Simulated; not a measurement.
## Na5Sc6CrO12: constraining the magnetisation

System: Na5Sc6CrO12, a small unrelaxed cell with one substitutional d or f atom; the cell holds 24 atoms. One Na of COD entry 1537430 is replaced by Cr, with no charge compensation.

```xyz
24
Lattice="3.1660 0.0000 0.0000 -3.1660 5.4837 0.0000 0.0000 0.0000 16.2700" Properties=species:S:1:pos:R:3 pbc="T T T"
Cr    1.5830    0.9139   13.5583
Na    0.0000    3.6558   13.5583
Sc    0.0000    0.0000    0.0000
Sc   -1.5830    2.7418    0.0000
O     0.0000    1.8279   15.1094
O    -1.5830    4.5697   15.1094
O     0.0000    0.0000   12.0073
O    -1.5830    2.7418   12.0073
Na    0.0000    1.8279    2.7117
Na   -1.5830    4.5697    2.7117
Sc    1.5830    0.9139    5.4233
Sc    0.0000    3.6558    5.4233
O     0.0000    0.0000    4.2627
O    -1.5830    2.7418    4.2627
O     1.5830    0.9139    1.1606
O     0.0000    3.6558    1.1606
Na    0.0000    0.0000    8.1350
Na   -1.5830    2.7418    8.1350
Sc    0.0000    1.8279   10.8467
Sc   -1.5830    4.5697   10.8467
O     1.5830    0.9139    9.6861
O     0.0000    3.6558    9.6861
O     0.0000    1.8279    6.5839
O    -1.5830    4.5697    6.5839
```

Atoms are numbered from 1 in the order listed.

Computed with DFT, PBE+U, PAW, plane waves, scalar-relativistic.

* Hubbard term (Dudarev form): U − J = 6.2 eV on Cr d, on Löwdin-orthonormalised all-electron atomic orbitals
* Plane-wave cutoff: 420 eV
* k-point mesh: 2×1×1 (Γ-centred)
* Occupations: Gaussian smearing, 0.02 eV

The total moment includes the space between the atomic spheres.

A static U favours moments and orbital order; the result depends on U and need not be the measured state.

The mesh is coarse, so energy differences (and at times their sign) aren't converged.

The total moment of the cell is held fixed (separate Fermi levels for the two spins), shared at the start among the Cr atoms with one sign; no search for lower states follows. F is the free energy per cell, and F(lowest) that of the lowest run, the runs with a free moment included. A row is the solution that its start led to, not a proven minimum at that M. The cell holds one magnetic atom, so only parallel order fits; orders in a larger cell may lie lower. The program warns that the SCF threshold is loose for stress, so pressures can be off by 0.1 GPa or more.

The run at M = 5.00 μB took 9.4 s on 4 threads of Intel(R) Xeon(R) Processor @ 2.50GHz (Skylake/Cascade Lake) (shared host), peak memory 0.97 GiB.

```csv
fixed M (μB/cell),F − F(lowest) (meV/cell),moments of Cr1 (μB),pressure (GPa)
1.00,2200,1.53,-1.2
3.00,1169,3.33,-0.6
5.00,0,4.01,0.8
7.00,3865,4.02,2.1
```

The lowest fixed-moment run is the one at M = 5.00 μB (0 meV). With the constraint released: “usual moment, free total moment [Cr1 3.00 μB]” ends at 5.00 μB, 0 meV; “usual moment scaled by 0.1, free total moment [Cr1 0.30 μB]” ends at 1.00 μB, 2293 meV (read as a possible saddle point).
